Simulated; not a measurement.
**FeCu₂Te₃: from a guess to a relaxed structure**

All numbers below come from DFT PBE, scalar-relativistic, plane waves, PAW. Cutoff 420 eV, Gaussian smearing, Γ-centred meshes. Cell and atoms relax first on a coarse mesh, the cell is then made exact in the group found at 0.06 to 0.08 Å, and last on a converged mesh; the steps can't lower the symmetry of their start. Collinear spin, starting moments Fe 4.0 μB.

The cell of FeCu₂Te₃ is invented: random cell by space group and Wyckoff sites (P-6m2, No. 187). Its size is a rough estimate.

```
Fe Cu Te
1.0
     5.24291    0.00000    0.00000
    -2.62146    4.54050    0.00000
     0.00000    0.00000    7.13366
Fe Cu Te
1 2 3
Cartesian
  2.6215 1.5135 0.0000
  2.6215 1.5135 4.6132
  2.6215 1.5135 2.5205
  0.0000 0.0000 5.6488
  0.0000 0.0000 1.4849
  0.0000 3.0270 0.0000
```

Formation energies are uncorrected and refer to the elements' standard structures at the same level.

Task: Where does the relaxation end?

Result: The symmetry stays P-6m2 (No. 187). The volume per atom shrinks by 10.8 %, from 28.3 to 25.2 Å³. The shortest distance goes from 2.09 Å (Cu–Cu) to 2.52 Å (Fe–Te). The ratio c/a of the conventional cell changes by a factor of 1.55. The end is written in a standard setting, so origin, axes and order of atoms can differ from the start's. Conventional cell: a = 4.361 Å, c = 9.191 Å. Fe has 3 Te at 2.52 Å and 2 Cu at 2.57 Å; around Cu lie 1 Fe at 2.57 Å and 3 Te at 2.59 Å; Te on a site of symmetry 3m has 3 Cu at 2.59 Å and 1 Te at 2.86 Å; around Te on a site of symmetry -6m2 lie 3 Fe at 2.52 Å.

```
CELL_PARAMETERS angstrom
4.36146 0.00000 0.00000
-2.18073 3.77714 0.00000
0.00000 0.00000 9.19063
ATOMIC_POSITIONS crystal
Fe 0.66667 0.33333 0.00000
Cu 0.66667 0.33333 0.71991
Cu 0.66667 0.33333 0.28009
Te 0.00000 0.00000 0.65549
Te 0.00000 0.00000 0.34451
Te 0.33333 0.66667 0.00000
```

Task: Give its energy and gap.

Result:

- Energy over the elements: +0.17 eV/atom
- Gap on the 12×12×4 mesh of the 6-atom cell: 0 eV (a metal)
- Net moment per atom: 0.53 μB
- Moment by site: Fe 2.8 μB

A positive value: parting into the elements would lower its energy.

The last run used collinear spin and Gaussian smearing of 0.10 eV. These runs have no spin–orbit coupling, which can matter for Te. The reference form of Te is held partly by dispersion forces, which this level lacks. Another magnetic order may lie lower. A structure relaxed within its symmetry needn't be a true minimum. Site moments count only spheres around the atoms; the net moment includes the space between them.

Timing: of two of the runs behind this (PBE cell relaxation; inputs of 6 atoms), the shorter needed 2 min of wall time and the longer 8.7 min, on 1 to 4 threads of Arm Neoverse V1. Launch command of the longer: `dft run input.yaml --threads 1 --pin off --max-ram 2560MiB --backend cpu --events-out ev --progress --plain --runs-dir out`. The hosts were shared, and the program was a development build.
